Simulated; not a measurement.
The calculation used DFT PBE, scalar-relativistic, plane waves, PAW. Settings: cutoff 420 eV, Γ-centred meshes spaced at most about 0.3 Å⁻¹, and about 0.25 Å⁻¹ or finer for metals (2π included), Gaussian smearing. Spin is collinear in cells that carry moments; the others ran without spin or lost their moments.

Each guess is relaxed in cell and atoms at zero pressure, on a coarse mesh first where it starts far from rest and then on a converged one. The steps can't lower the symmetry of the start, but it can rise. Energies are static (0 K, no zero-point motion).

Two unrelaxed guesses for Si₄C:

Guess 1.

```
CELL_PARAMETERS angstrom
4.79844 0.00000 0.00000
-2.39922 4.15557 0.00000
0.00000 0.00000 3.73711
ATOMIC_POSITIONS crystal
Si 0.00000 0.00000 0.00000
Si 0.64793 0.00000 0.00000
Si 0.00000 0.64793 0.00000
Si 0.35207 0.35207 0.00000
C 0.00000 0.00000 0.50000
```

Guess 2.

```
CELL_PARAMETERS angstrom
-2.03416 2.03416 4.88054
2.03416 -2.03416 4.88054
2.03416 2.03416 -4.88054
ATOMIC_POSITIONS crystal
Si 0.75000 0.25000 0.50000
Si 0.61779 0.61779 0.00000
Si 0.38221 0.38221 0.00000
Si 0.25000 0.75000 0.50000
C 0.00000 0.00000 0.00000
```

Problem. Which guess leads to the lower structure, and by how much?

Solution. Guess 1 ends lower, by 244 meV/atom. Guess 1: P-62m at 14.9 Å³/atom → P6/mmm at 16.2 Å³/atom; Guess 2: I4/mmm at 16.2 Å³/atom → I4/mmm at 16.5 Å³/atom. Counting Si atoms around C (those within 1.25 times the shortest such distance or 1.15 times the sum of covalent radii; the shortest distance is added where it is long for a bond), the end of guess 1 has C 2 and the end of guess 2 has C 18 from 3.1 Å. The end of guess 2 holds Si–Si bonds in all directions (shortest 2.27 Å); in the end of guess 1 the shortest Si–Si distance is 2.57 Å, near bonding range too. End of guess 1. Conventional cell: a = 5.146 Å, c = 3.543 Å. Si on a site of symmetry 6/mmm has 2 C at 1.77 Å and 6 Si at 2.57 Å; Si on a site of symmetry mmm is surrounded by 6 Si at 2.57 Å; C has 2 Si at 1.77 Å. End of guess 2. Conventional cell: a = 4.294 Å, c = 8.972 Å. Around Si on a site of symmetry -4m2 lie 4 Si at 2.42 Å, 4 Si at 3.04 Å and 4 C at 3.10 Å; Si on a site of symmetry 4mm has 1 Si at 2.27 Å, 4 Si at 2.42 Å and 5 C at 3.24–3.35 Å; C is surrounded by 18 Si at 3.10–3.35 Å (long contacts).

Ends held by symmetry can be saddle points. Neither end is the lowest form computed: that has Si and C ordered on diamond sites, space group I4_1/a (No. 88) and lies 1.12 eV/atom below the better end. Even the lowest of the cells shown lies +1.22 eV/atom against the elements. The magnetic state reached may not be the lowest. Some types were kept out of the candidates beforehand, so the set may lack a known form.
